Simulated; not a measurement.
Stackings of close-packed layers of Rh (one atom a layer), each relaxed to a stress under 0.05 GPa; h and k mark layers whose two neighbours have the same or different letters; energies count from the stacking AB (P6_3/mmc).

Method: DFT PBE, scalar-relativistic, plane waves, PAW.

Cutoff 420 eV, Gaussian smearing of 0.10 eV, energies at zero smearing, symmetry of each start kept, no spin polarisation.

```tsv
start	atoms	k mesh	excess energy (meV/atom)	excess energy on a denser mesh (meV/atom)	spacing of like layers (Å)	a (Å)	denser mesh
ABC (kkk)	3	18×18×7	-37.4	-38.1	2.211	2.709	30×30×14
ABCACAC (kkkhhhh)	7	18×18×3	-13.6	-13.9	2.206	2.714	30×30×6
ABABCBC (khhkhhk)	7	18×18×3	-15.4	-15.9	2.211	2.711	30×30×6
ABACABC (khkhkkk)	7	18×18×3	-26.5	-	2.211	2.710	-
```

Zero in every row: gap on the mesh (eV).

Small energy differences in metals hang on the k mesh (about 10 mJ/m² or 1 to 2 meV/atom on the mesh of the relaxation).

Cost: 5 timed runs behind this (PBE cell relaxation; inputs of 2 to 7 atoms) needed 35 s to 6.2 min of wall time each (median 3.2 min), on one thread of various Arm Neoverse and Intel Xeon processors. The hosts were shared with other jobs. The program was a development build.
